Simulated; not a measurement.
A relaxed cell of Si2GeO6 is given with its symmetry left out. The cell was found from a structure generator's guess, not taken from experiment.

These are results of an electronic-structure code, DFT PBE, scalar-relativistic, plane waves, PAW, not measurements. Cutoff 420 eV, Γ-centred mesh, Gaussian smearing, no spin polarisation.

```
Si Ge O
1.0
     2.58464   -4.55286    0.00000
     2.58464    4.55286    0.00000
     0.00000    0.00000    5.69525
Si Ge O
2 1 6
Direct
  0.50000 0.00000 0.33613
  0.00000 0.50000 0.66387
  0.50000 0.50000 0.00000
  0.81313 0.60348 0.82611
  0.21784 0.78216 0.50000
  0.60348 0.81313 0.17389
  0.18687 0.39652 0.82611
  0.78216 0.21784 0.50000
  0.39652 0.18687 0.17389
```

The zero of energy is the elements' standard structures at the same level (O₂ as a molecule); no fitted shifts are applied.

Question: Find its symmetry and describe it.

Answer: C222 (No. 21). Conventional cell: a = 5.169 Å, b = 9.106 Å, c = 5.695 Å. Si has 4 O at 1.62–1.63 Å; Ge is surrounded by 4 O at 1.75 Å; O on a site of symmetry 1 is surrounded by 1 Si at 1.63 Å and 1 Ge at 1.75 Å; O on a site of symmetry 2 is surrounded by 2 Si at 1.62 Å.

Question: What is its formation energy per atom?

Answer: −2.352 eV/atom. Whether it is stable depends on the other phases of the system, which aren't compared here.

Question: Is it a metal?

Answer: No, the gap on the 6×6×4 mesh is 4.46 eV.

The last run used a 6×6×4 mesh (in the run's order of axes) for its 9-atom cell and Gaussian smearing of 0.02 eV. Kohn–Sham gaps at this level usually fall short of measured ones. A later test with randomly moved atoms led to a structure 16 meV/atom lower, so this end is a saddle point or a shallow minimum.

Wall times with 9 atoms in the input, where recorded: PBE single point, 7 s; PBE cell relaxation (2 runs), 38 to 90 s each. They ran on one thread of Intel Xeon 6975P-C (Granite Rapids). Launch command: `dft run input.yaml --threads 1 --pin off --max-ram 2560MiB --backend cpu --events-out ev --progress --plain --runs-dir out`. This isn't a like-for-like benchmark. The hosts were shared, so the times are rough. The program was a development build.
